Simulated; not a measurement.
## Os-Pt-Os stack of (100) layers: lattice stability ahead of a resistivity run

Question: is the lattice of Os-Pt-Os stack of (100) layers stable, and if so, what are its coupling constant and resistivity?

Main program and level: unnamed code; DFT PBE, scalar-relativistic, plane waves, PAW; PAW set soft_1.

**1. The structure**

The cell holds 3 atoms: 2 Os and 1 Pt. Its edges and angles: a = 2.772 Å, b = 2.772 Å, c = 14.920 Å, α = 90.0°, β = 90.0°, γ = 90.0°. Vacuum lies along c.

**2. Relaxation**

The structure is brought to rest under this functional.

The input, input.yaml:

```yaml
crystal:
  lattice:
    - [2.77186, 0.0, 0.0]
    - [0.0, 2.77186, 0.0]
    - [0.0, 0.0, 14.92]
  atoms:
    - { symbol: Os, position: [0.0, 0.0, 0.36863271] }
    - { symbol: Pt, position: [0.5, 0.5, 0.5] }
    - { symbol: Os, position: [0.0, 0.0, 0.63136729] }
  periodic: [true, true, false]
kpoints:
  mp_grid: { grid: [10, 10, 1] }
hamiltonian:
  xc: pbe
  pseudopotentials: { kind: paw, paw: { folder: soft_1 } }
scf:
  occupations: { method: gaussian, width: 0.1 }
output:
  forces: true
  stress: true
  eigenvalues: true
  write_density: true
  write_potential: true
  elf: true
  volumetric_format: npy
relax:
  adjacent_minimum: "off"
  f_tol: 0.005
  max_steps: 80
  cell: { stress_2d_tol: 0.02 }
```

Launch:

```
$ dft run input.yaml --threads 4 --pin off --max-ram 20480MiB --backend cpu --events-out ev --progress --plain --runs-dir out
```

Numbers of over 12 decimals in the logs are rounded to 6 here.

What it wrote:

```text
Warning: crystal.periodic: the lattice vector that does not repeat stood 0.000° off the slab's normal, 14.920 Å along it as the deck builds it. The run solves the slab on a vector along the normal, 31.640 Å long, with every atom where it was (on the deck's vector they left 11.00 Å outside them, and the widest stretch free of ions among them is 1.96 Å). A fractional position that the run reports is one of the run's ce [...]
crystal.periodic: the lattice vector that does not repeat stood 0.000° off the slab's normal, 14.920 Å along it as the deck builds it. The run solves the slab on a vector along the normal, 31.640 Å long, with every atom where it was (on the deck's vector they left 11.00 Å outside them, and the widest stretch free of ions among them is 1.96 Å). A fractional position that the run reports is one of the run's cell, which [...]
Engine: dft, aarch64-unknown-linux-gnu
Pseudopotentials: kind: paw
Pseudopotential: Os, paw, valence charge 16, recommended cutoff 420 eV (normal), soft_1/Os.paw
Pseudopotential: Pt, paw, valence charge 18, recommended cutoff 420 eV (normal), soft_1/Pt.paw
Functional definition: PBE
  parameter kappa = 0.804
  parameter beta = 0.066725
  exchange = pbe_x(kappa = kappa, mu = beta*pi^2/3)
  correlation = pbe_c(beta = beta)
Crystal: 3 atoms, lattice volume = 243.097 Å³
Basis set: ecut = 420 eV, 4845 PW (Γ), exchange–correlation on 40×40×432 points (8 copies of the dense FFT grid, shifted against one another)
Bands: 30, of which v1, the nominal top of the filled ones, is band 25 counted from 1 (24 counted from 0)
Symmetry: 16 space group operations
Space group: P4/mmm (ITA 123), of the structure as read, at distance tolerance 6.2e-5 Å
k-points: 21 of 100
Non-local potential: Os, projectors of the file, l = 0: 3, l = 1: 2, l = 2: 2, l = 3: 1
Non-local potential: Pt, projectors of the file, l = 0: 3, l = 1: 2, l = 2: 2, l = 3: 1
PAW form: soft (Blöchl's): semilocal exchange-correlation on the pseudo side does not see the compensation charge
PAW one-centre angular grid: Os, 590 points (default); XC on 64 Gauss nodes
PAW one-centre angular grid: Pt, 590 points (default); XC on 64 Gauss nodes
Initial density: superposition of atomic densities (neutral atoms: chi_scale 0, normalization atom)
Initial wavefunctions: pseudopotential atomic-orbital guess
Functional: x = pbe(κ = 0.804, μ = 0.219515), c = pbe(β = 0.066725)
SCF iter   1: F=—  HF=-35294.207442 eV  |F-HF|=—  |Δ(HF+E_count)|=         —  Δρ=6.65e-2  dr2=2.49e1  ethr=3.10e-3  ⟨swp⟩=13.4  Hψ=4682  notcnv=0
preconditioner: auto → LDOS  [metal: Δε(μ)=0.026 eV  Ē_g=4.921 eV  σ=0.100 eV  W_gap=0.15  n_scr=20 (ndim 8)  ℏωp=12.1 eV  f_vac=0.740  D(μ)=5.52/eV (n_scr^D=20)  β→1.0]
SCF iter   2: F=—  HF=-35292.829466 eV  |F-HF|=—  |Δ(HF+E_count)|=    1.38e0  Δρ=3.21e-2  dr2=4.67e0  ethr=3.10e-3  ⟨swp⟩=4.0  Hψ=1962  notcnv=0  defer=9
SCF iter   3: F=—  HF=-35292.093096 eV  |F-HF|=—  |Δ(HF+E_count)|=   7.36e-1  Δρ=1.61e-2  dr2=9.27e-1  ethr=3.10e-3  ⟨swp⟩=3.7  Hψ=1756  notcnv=0  defer=9
SCF iter   4: F=—  HF=-35291.985734 eV  |F-HF|=—  |Δ(HF+E_count)|=   1.07e-1  Δρ=6.27e-3  dr2=1.63e-1  ethr=1.85e-3  ⟨swp⟩=2.8  Hψ=1073  notcnv=0  defer=7
SCF iter   5: F=—  HF=-35291.976726 eV  |F-HF|=—  |Δ(HF+E_count)|=   9.01e-3  Δρ=8.26e-4  dr2=1.69e-3  ethr=3.25e-4  ⟨swp⟩=3.0  Hψ=1234  notcnv=0  defer=7
SCF iter   6: F=—  HF=-35291.977942 eV  |F-HF|=—  |Δ(HF+E_count)|=   1.22e-3  Δρ=4.32e-4  dr2=2.83e-4  ethr=3.38e-6  ⟨swp⟩=3.6  Hψ=1466  notcnv=0  defer=7
SCF iter   7: F=—  HF=-35291.977927 eV  |F-HF|=—  |Δ(HF+E_count)|=   1.45e-5  Δρ=1.69e-4  dr2=6.71e-5  ethr=5.67e-7  ⟨swp⟩=3.8  Hψ=1541  notcnv=0  defer=7
SCF iter   8: F=—  HF=-35291.977906 eV  |F-HF|=—  |Δ(HF+E_count)|=   2.10e-5  Δρ=5.70e-5  dr2=6.79e-6  ethr=1.34e-7  ⟨swp⟩=3.4  Hψ=1375  notcnv=0  defer=7
SCF iter   9: F=—  HF=-35291.977906 eV  |F-HF|=—  |Δ(HF+E_count)|=   7.72e-7  Δρ=2.93e-5  dr2=1.98e-6  ethr=1.36e-8  ⟨swp⟩=3.7  Hψ=1440  notcnv=0  defer=7
SCF iter  10: F=-35291.977905 eV  HF=-35291.977905 eV  |F-HF|=6.70e-9  |Δ(HF+E_count)|=   3.09e-7  Δρ=5.88e-6  dr2=8.00e-8  ethr=2.00e-10  ⟨swp⟩=22.5  Hψ=8458  notcnv=0
SCF 1 converged in 10 iterations: F = -35291.977905 eV  dr2 = 8.00e-8
  greatest PAW one-centre occupation: 1.000 electrons in one spin orbital (limit 2), on the Pt atom at site 1 (counted from 0), in its partial waves of l = 0
relax step   1: F+E_penalty+E_count = -35291.97790536 eV  Δ(F+E_penalty+E_count) = +0.000e0 eV  max|allowed force component| = 4.857e-1 eV/Å  Δτ_max = 0.0000 Å  P = -17.107 N/m  Ω = 243.097 Å³  fix = [c, alpha, beta]  reactions: c -0.000 N/m  (10 SCF iters, dr2 threshold 1.00e-7 eV, accepted)
Crystal: 3 atoms, lattice volume = 219.704 Å³
Basis set: ecut = 420 eV, 4325 PW (Γ), exchange–correlation on 40×40×432 points (8 copies of the dense FFT grid, shifted against one another)
Initial density: handed on by an earlier stage of this run
Initial wavefunctions: those handed on with the density
iter 1 solved again at ethr=1.15e-3 eV; its pass at ethr=3.10e-3 eV (dr2=5.75e-1 eV) is discarded
SCF iter   1: F=—  HF=-35292.322586 eV  |F-HF|=—  |Δ(HF+E_count)|=         —  Δρ=1.00e-2  dr2=5.74e-1  ethr=1.15e-3  ⟨swp⟩=1.8  Hψ=5158  notcnv=0
preconditioner: auto → LDOS  [metal: Δε(μ)=0.065 eV  Ē_g=5.755 eV  σ=0.100 eV  W_gap=0.33  n_scr=20 (ndim 8)  ℏωp=12.8 eV  f_vac=0.746  D(μ)=3.39/eV (n_scr^D=16)  β→1.0]
SCF iter   2: F=—  HF=-35292.304957 eV  |F-HF|=—  |Δ(HF+E_count)|=   1.76e-2  Δρ=9.56e-3  dr2=3.92e-1  ethr=1.15e-3  ⟨swp⟩=2.8  Hψ=1205  notcnv=0
SCF iter   3: F=—  HF=-35292.266244 eV  |F-HF|=—  |Δ(HF+E_count)|=   3.87e-2  Δρ=8.49e-4  dr2=2.14e-3  ethr=7.83e-4  ⟨swp⟩=2.4  Hψ=1086  notcnv=0  defer=8
SCF iter   4: F=—  HF=-35292.268656 eV  |F-HF|=—  |Δ(HF+E_count)|=   2.41e-3  Δρ=6.23e-4  dr2=8.27e-4  ethr=4.28e-6  ⟨swp⟩=4.0  Hψ=1608  notcnv=0  defer=8
SCF iter   5: F=—  HF=-35292.268382 eV  |F-HF|=—  |Δ(HF+E_count)|=   2.75e-4  Δρ=1.42e-4  dr2=3.89e-5  ethr=1.65e-6  ⟨swp⟩=3.3  Hψ=1439  notcnv=0  defer=8
SCF iter   6: F=—  HF=-35292.268354 eV  |F-HF|=—  |Δ(HF+E_count)|=   2.76e-5  Δρ=6.59e-5  dr2=2.08e-5  ethr=7.79e-8  ⟨swp⟩=4.2  Hψ=1580  notcnv=0  defer=8
SCF iter   7: F=—  HF=-35292.268354 eV  |F-HF|=—  |Δ(HF+E_count)|=   1.56e-7  Δρ=3.38e-5  dr2=4.94e-6  ethr=4.15e-8  ⟨swp⟩=2.2  Hψ=841  notcnv=0  defer=8
SCF iter   8: F=—  HF=-35292.268354 eV  |F-HF|=—  |Δ(HF+E_count)|=   9.30e-8  Δρ=1.03e-5  dr2=3.80e-7  ethr=9.88e-9  ⟨swp⟩=2.7  Hψ=1083  notcnv=0  defer=8
[...]
SCF iter   5: F=—  HF=-35292.436460 eV  |F-HF|=—  |Δ(HF+E_count)|=   7.17e-6  Δρ=6.10e-5  dr2=6.85e-6  ethr=1.72e-7  ⟨swp⟩=3.6  Hψ=1543  notcnv=0
SCF iter   6: F=—  HF=-35292.436464 eV  |F-HF|=—  |Δ(HF+E_count)|=   3.99e-6  Δρ=2.30e-5  dr2=7.09e-7  ethr=1.37e-8  ⟨swp⟩=4.3  Hψ=1640  notcnv=0
iter 7 did not close the SCF: its close was put off until two iterations running show no level that it waits for move by more than its bar (scf_convergence_deferred on its scf_iter line)
SCF iter   7: F=-35292.436464 eV  HF=-35292.436464 eV  |F-HF|=1.77e-7  |Δ(HF+E_count)|=   5.01e-7  Δρ=6.95e-6  dr2=7.68e-8  ethr=6.00e-10  ⟨swp⟩=23.9  Hψ=7809  notcnv=0
iter 8 did not close the SCF: its close was put off until two iterations running show no level that it waits for move by more than its bar (scf_convergence_deferred on its scf_iter line)
SCF iter   8: F=-35292.436464 eV  HF=-35292.436464 eV  |F-HF|=2.54e-8  |Δ(HF+E_count)|=   1.84e-7  Δρ=1.86e-6  dr2=9.66e-9  ethr=1.54e-10  ⟨swp⟩=12.9  Hψ=6061  notcnv=0
SCF iter   9: F=-35292.436464 eV  HF=-35292.436464 eV  |F-HF|=9.39e-9  |Δ(HF+E_count)|=   2.16e-8  Δρ=6.52e-7  dr2=1.34e-9  ethr=1.93e-11  ⟨swp⟩=12.6  Hψ=5788  notcnv=0
SCF 3 converged in 9 iterations: F = -35292.436464 eV  dr2 = 1.34e-9
relax step   3: F+E_penalty+E_count = -35292.43646428 eV  Δ(F+E_penalty+E_count) = -1.681e-1 eV  max|allowed force component| = 2.893e-1 eV/Å  Δτ_max = 0.0987 Å  P = -0.895 N/m  Ω = 219.625 Å³  energy of the carried Pulay correction = +2.231e-3 eV  fix = [c, alpha, beta]  reactions: c -0.000 N/m  (9 SCF iters, dr2 threshold 3.00e-7 eV, accepted)
[...]
relax step   4: F+E_penalty+E_count = -35292.45317717 eV  Δ(F+E_penalty+E_count) = -1.671e-2 eV  max|allowed force component| = 8.356e-2 eV/Å  Δτ_max = 0.0437 Å  P = +0.932 N/m  Ω = 215.984 Å³  energy of the carried Pulay correction = +2.598e-3 eV  fix = [c, alpha, beta]  reactions: c +0.000 N/m  (6 SCF iters, dr2 threshold 3.00e-7 eV, accepted)
[...]
relax step   5: F+E_penalty+E_count = -35292.45407409 eV  Δ(F+E_penalty+E_count) = -8.969e-4 eV  max|allowed force component| = 4.272e-3 eV/Å  Δτ_max = 0.0058 Å  P = +0.007 N/m  Ω = 216.463 Å³  energy of the carried Pulay correction = +2.550e-3 eV  fix = [c, alpha, beta]  reactions: c +0.000 N/m  (5 SCF iters, dr2 threshold 3.00e-7 eV, accepted)
[...]
relax step   6: F+E_penalty+E_count = -35292.45103822 eV  Δ(F+E_penalty+E_count) = +3.036e-3 eV  max|allowed force component| = 5.343e-3 eV/Å  Δτ_max = 0.0000 Å  P = +0.027 N/m  Ω = 216.463 Å³  fix = [c, alpha, beta]  reactions: c +0.000 N/m  stress off target by 2.66e-2 N/m on what of the cell is left free  SCF on the basis re-selected at this cell (its energy is not comparable with the rows above)  (9 SCF iters)
[...]
relax step   7: F+E_penalty+E_count = -35292.45104254 eV  Δ(F+E_penalty+E_count) = -4.317e-6 eV  max|allowed force component| = 3.029e-6 eV/Å  Δτ_max = 0.0006 Å  P = +0.001 N/m  Ω = 216.454 Å³  energy of the carried Pulay correction = +1.120e-6 eV  fix = [c, alpha, beta]  reactions: c +0.000 N/m  (5 SCF iters, dr2 threshold 1.78e-9 eV, accepted)
iter 1 solved again at ethr=3.19e-7 eV; its pass at ethr=3.10e-3 eV (dr2=1.59e-4 eV) is discarded
SCF iter   1: F=—  HF=-35292.450892 eV  |F-HF|=—  |Δ(HF+E_count)|=         —  Δρ=7.00e-7  dr2=7.03e-10  ethr=3.19e-7  ⟨swp⟩=7.1  Hψ=8160  notcnv=0
eigensolver tolerance schedule: the retry pair's looser diagonalisation over-reported the residual by 226597.96 of it (diagonalisation noise at an unbounded share of the residual, at the tolerance the schedule requests for it); recorded, not acted on — ethr = c·dr2/N_el stays at c = 1.0e-1
preconditioner: auto → LDOS  [metal: Δε(μ)=0.024 eV  Ē_g=5.461 eV  σ=0.100 eV  W_gap=0.14  n_scr=20 (ndim 8)  ℏωp=12.9 eV  f_vac=0.736  D(μ)=5.69/eV (n_scr^D=20)  β→1.0]
SCF iter   2: F=—  HF=-35292.451043 eV  |F-HF|=—  |Δ(HF+E_count)|=   1.50e-4  Δρ=8.76e-7  dr2=3.89e-9  ethr=1.41e-12  ⟨swp⟩=8.8  Hψ=3658  notcnv=0
SCF iter   3: F=—  HF=-35292.451043 eV  |F-HF|=—  |Δ(HF+E_count)|=   2.21e-9  Δρ=4.56e-7  dr2=8.01e-10  ethr=1.41e-12  ⟨swp⟩=3.4  Hψ=1349  notcnv=0
SCF iter   4: F=—  HF=-35292.451043 eV  |F-HF|=—  |Δ(HF+E_count)|=  4.15e-10  Δρ=2.68e-7  dr2=4.23e-10  ethr=1.41e-12  ⟨swp⟩=1.2  Hψ=650  notcnv=0
SCF iter   5: F=—  HF=-35292.451043 eV  |F-HF|=—  |Δ(HF+E_count)|=  8.00e-11  Δρ=4.98e-8  dr2=6.26e-12  ethr=1.00e-12  ⟨swp⟩=2.7  Hψ=1057  notcnv=0
SCF iter   6: F=-35292.451043 eV  HF=-35292.451043 eV  |F-HF|=7.28e-12  |Δ(HF+E_count)|=  3.64e-11  Δρ=2.35e-8  dr2=1.45e-12  ethr=1.00e-12  ⟨swp⟩=15.5  Hψ=4818  notcnv=0
SCF 8 converged in 6 iterations: F = -35292.451043 eV  dr2 = 1.45e-12
relax step   8: F+E_penalty+E_count = -35292.45104254 eV  Δ(F+E_penalty+E_count) = -7.421e-10 eV  max|allowed force component| = 1.522e-6 eV/Å  Δτ_max = 0.0000 Å  P = +0.001 N/m  Ω = 216.454 Å³  fix = [c, alpha, beta]  reactions: c +0.000 N/m  stress off target by 9.52e-4 N/m on what of the cell is left free  SCF on the basis re-selected at this cell (its energy is not comparable with the rows above)  (6 SCF iters)
basis re-selected at this cell: Δ(F+E_penalty+E_count) = -7.421e-10 eV, ΔP = -0.000 N/m vs the last step (what re-selecting the basis moved, of the pressure what is left beyond the Pulay correction that the steps carried, after the strain that the cell walked since its last selection, with what the two solves' SCF thresholds leave and, on support functions, any second-order correction that the steps lacked; it is no  [...]
SCF converged after 6 iterations
Free energy (F): -35292.451043 eV
Harris-Foulkes:  -35292.451043 eV  (|F-HF|=7.28e-12)
Internal energy: -35292.422617 eV  (E = F + TS)
E sigma→0 (E₀):  -35292.436830 eV
Entropy (-TS):   -0.028426 eV (-9.475 meV/atom)
Fermi energy:    -5.682975 eV
--- Per-component energies (eV) ---
  E_band       = -1784.235867
  E_kinetic    = 1575.746165
  E_local      = -199962.630506  (includes V_loc(G=0)·N_el)
  E_nonlocal   = 599.421061
  E_hartree    = 98789.757133
  E_xc         = -695.894985
  E_vxc        = -758.195889  (∫ρ·V_xc dr)
  E_paw        = -27578.872914  (= ΣΔE_a)
  E_vpaw       = -818.093017  (= ΣTr[D̂ρ^β])
  E_aug_tail   = 0.002048  (compensation charges beyond the density's cutoff)
  E_ewald      = 91980.049382
  E_smearing   = -0.028426  (= −TS)
  E_closure    = 0.000000  (closes the sum)
  Σ components = -35292.451043   (vs F -35292.451043, Δ=0.00e0)
--- Forces (eV/Å), atoms counted from 1 ---
  atom   1  Os     0.00000000    -0.00000000    -0.00000152
  atom   2  Pt    -0.00000000     0.00000000     0.00000000
  atom   3  Os    -0.00000000     0.00000000     0.00000152
  max |Σ_I F_I| component: 4.10e-28 eV/Å
--- 2D stress c σ (N/m, compression-positive) ---
        0.000952       0.000000       0.000000
        0.000000       0.000952      -0.000000
        0.000000      -0.000000       0.000000
  P = ½ c Tr σ = 0.0010 N/m
--- Band table (eV; the first three rows and the last of 21) ---
  k-point 0: bands = [... 21 lower, -8.2055, -6.5315, -6.4968, -5.2903, -5.2903, -4.8456, -4.2072, -4.2072, ... 1 higher]
  k-point 1: bands = [... 21 lower, -7.7079, -6.8882, -6.8651, -5.9965, -5.1100, -4.8308, -4.3208, -3.7428, ... 1 higher]
  k-point 2: bands = [... 21 lower, -7.7278, -7.5998, -7.0331, -6.5666, -4.8973, -4.7208, -4.4776, -4.0509, ... 1 higher]
  k-point 20: bands = [... 21 lower, -6.2237, -5.9318, -4.7314, -4.6837, -1.2957, -1.2945, -1.0778, -1.0778, ... 1 higher]
--- Relaxed structure (6 steps of the walk, 6 accepted, 2 SCFs on fresh bases) ---
  F+E_penalty+E_count = -35292.45104254 eV   max|allowed force component| = 1.522e-6 eV/Å   (the final SCF, on the basis selected at the relaxed cell)
  cell:  # Å, volume = 216.4544 Å³
    - [2.615562, 0, 0]
    - [0, 2.615562, 0]
    - [0, 0, 31.640000]
  atoms:
    - { symbol: Os, position: [0, 0, 0.170479] }
    - { symbol: Pt, position: [0.5, 0.5, 0.235777] }
    - { symbol: Os, position: [0, 0, 0.301076] }
```

Elapsed: 28 s, on 4 threads of Arm Neoverse V1, shared host; peak memory 0.62 GiB.

Relaxation path:

| step | energy less that of the first step (eV) | largest force component (eV/Å) | volume (Å³) |
| --- | --- | --- | --- |
| 1 | 0.0000 | 0.4857 | 243.10 |
| 2 | -0.2904 | 1.4945 | 219.70 |
| 3 | -0.4586 | 0.2893 | 219.62 |
| 4 | -0.4753 | 0.0836 | 215.98 |
| 5 | -0.4762 | 0.0043 | 216.46 |
| 6* | -0.4731 | 0.0053 | 216.46 |
| 7 | -0.4731 | 0.0000 | 216.45 |
| 8* | -0.4731 | 0.0000 | 216.45 |

Relaxation steps marked * repeat the geometry before them on a plane-wave basis chosen anew for their cell, so energy and pressure can jump there.

Forces are held to the 16 operations that the run works with; a distortion that breaks them can't arise in this run.

| cell as run | before | after | change |
| --- | --- | --- | --- |
| a (Å) | 2.772 | 2.616 | -5.6 % |
| b (Å) | 2.772 | 2.616 | -5.6 % |

The atoms that moved most (Å, along periodic axes as changes of fractional coordinates times the final cell, across vacuum about the mean position):

| atom | dx | dy | dz | length |
| --- | --- | --- | --- | --- |
| Os1 | 0.000 | 0.000 | -0.106 | 0.106 |
| Os3 | 0.000 | 0.000 | 0.106 | 0.106 |

Final coordinates:

```cif
data_structure
_symmetry_space_group_name_H-M 'P 1'
_symmetry_Int_Tables_number 1
_cell_length_a 2.6156
_cell_length_b 2.6156
_cell_length_c 31.6400
_cell_angle_alpha 90.000
_cell_angle_beta 90.000
_cell_angle_gamma 90.000
_cell_volume 216.45
loop_
_atom_site_label
_atom_site_type_symbol
_atom_site_fract_x
_atom_site_fract_y
_atom_site_fract_z
_atom_site_occupancy
Os1 Os 0.00000 0.00000 0.17048 1
Pt2 Pt 0.50000 0.50000 0.23578 1
Os3 Os 0.00000 0.00000 0.30108 1
```

Numbers from this step:

```
metallic on mesh  : yes
gap on the k-mesh : 0 eV
```

Valence density in the ca plane at fractional y = 1.000, with atoms of Os within 0.2 Å of it. It is the smooth field of the valence electrons, not physical close to the nuclei.

Ten steps, logarithmic in the rise over the least value, from '0' (0.0 e/Å³) to '9' (8.5 e/Å³), each cell a mean:
```
00000000001258998632222479997420000000000000
00000000000236887433333357885310000000000000
00000000000134565333333345654210000000000000
00000000000123443333443334443210000000000000
00000000000123454333333334543210000000000000
00000000000135776433333346775310000000000000
00000000000247998532223468996410000000000000
00000000001258999632222479997420000000000000
```
Columns run along c (16.0 Å, from fractional 0.00 to 0.51 of the cell), rows up along a (2.6 Å). Atoms in or near the plane, at fractional coordinates: Os at (0.17, 0.00), Os at (0.30, 0.00).

ELF in the ca plane at fractional y = 1.000, with atoms of Os within 0.2 Å of it. It is the smooth field of the valence electrons, not physical close to the nuclei.

Ten even steps from '0' (0.00) to '9' (0.62), each cell a mean:
```
00000000012369989643223479898532100000000000
00000000012346997443334458986432100000000000
00000000123455664444444445765543100000000000
00000000124677654444444445667753200000000000
00000000123566654444444444666653100000000000
00000000013446886444334446875432100000000000
00000000012358998543233469997432100000000000
00000000012369879743223589799532100000000000
```
Columns run along c (16.0 Å, from fractional 0.00 to 0.51 of the cell), rows up along a (2.6 Å). Atoms in or near the plane, at fractional coordinates: Os at (0.17, 0.00), Os at (0.30, 0.00).

Electrostatic potential energy in the ca plane at fractional y = 1.000, with atoms of Os within 0.2 Å of it. With pseudopotentials it is smooth inside the atoms' cores, unlike the true potential.

Values in eV, 5 rows by 16 columns, each cell a mean:
```
  0   0   0  -1 -21 -73 -24  -4 -14 -70 -34  -2   0   0   0   0
  0   0   0  -1  -8 -30 -10  -7  -8 -29 -12  -1   0   0   0   0
  0   0   0   0  -4 -12  -7  -9  -6 -12  -6  -1   0   0   0   0
  0   0   0  -1 -12 -47 -14  -6  -9 -46 -19  -1   0   0   0   0
  0   0   0  -1 -25 -78 -28  -4 -16 -75 -39  -2   0   0   0   0
```
Columns run along c (16.0 Å, from fractional 0.00 to 0.51 of the cell; values clipped at the 3rd and 97th percentile), rows up along a (2.6 Å). Atoms in or near the plane, at fractional coordinates: Os at (0.17, 0.00), Os at (0.30, 0.00).

(Part 1 of 3 ends here.)

[Logs are printed without paths, hosts, clocks, repeated set-up lines and the standing remarks that a program may print on its own settings, such as how far it seeks lower states.]

[Hosts, paths, dates, database ids (printed as entryN), source tags and the programs' standing remarks are cut or masked in the printed files.]
